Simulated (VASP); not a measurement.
Mg2Al3:

```
Mg Al
1.0
     3.75365    0.00000    0.00000
    -1.87682    3.25075    0.00000
     0.00000    0.00000    5.99762
Mg Al
2 3
Direct
  0.66667 0.33333 0.75093
  0.33333 0.66667 0.24907
  0.66667 0.33333 0.35326
  0.33333 0.66667 0.64674
  0.00000 0.00000 0.00000
```

The cell was built by a generator and needn't be a form met in nature.

| Item | Value |
| --- | --- |
| Program | VASP 6.6.1 |
| Task | relaxation of the atoms |
| Functional | PBEsol |
| Potentials or basis | VASP PAW PBE potentials, release 64 (Mg, Al) |
| Cutoff | 520 eV |
| k mesh | 8 × 8 × 5 |
| Occupations | methfessel-paxton, width 0.1 eV |
| Spin | no spin polarisation |

At the start: pressure 46.5 GPa; volume 14.64 Å³/atom.

Q: Where does the relaxation end?

A: Over 8 steps the energy falls by 425.0 meV/atom; space group P-3m1 (No. 164, to 0.05 Å).

The path:
| step | energy change (eV) | largest force (eV/Å) | pressure (GPa) |
| --- | --- | --- | --- |
| 1 | 0.0000 | 3.5823 | 46.46 |
| 2 | -1.1072 | 2.4212 | 42.73 |
| 3 | -1.9804 | 1.1375 | 39.82 |
| 4 | -2.0904 | 0.4659 | 39.94 |
| 5 | -2.0967 | 0.5269 | 40.12 |
| 6 | -2.1224 | 0.1626 | 40.13 |
| 7 | -2.1247 | 0.0448 | 40.17 |
| 8 | -2.1249 | 0.0048 | 40.14 |

Final structure:
```cif
data_structure
_symmetry_space_group_name_H-M 'P 1'
_symmetry_Int_Tables_number 1
_cell_length_a 3.7536
_cell_length_b 3.7536
_cell_length_c 5.9976
_cell_angle_alpha 90.000
_cell_angle_beta 90.000
_cell_angle_gamma 120.000
_cell_volume 73.18
loop_
_atom_site_label
_atom_site_type_symbol
_atom_site_fract_x
_atom_site_fract_y
_atom_site_fract_z
_atom_site_occupancy
Mg1 Mg 0.66667 0.33333 0.82611 1
Mg2 Mg 0.33333 0.66667 0.17389 1
Al1 Al 0.66667 0.33333 0.38630 1
Al2 Al 0.33333 0.66667 0.61370 1
Al3 Al 0.00000 0.00000 0.00000 1
```

Caveat: the pressure on the cell as given is tens of GPa; the PAW data sets were made with another functional, which shifts forces and pressure a little.

Cost: the PBEsol relaxation behind this (5 atoms in its input) took 1.7 min of wall time on one MPI rank of Intel Xeon Platinum 8488C (Sapphire Rapids). The command was `mpirun -np 1 vasp_std > vasp.out`. The host was shared with other jobs.
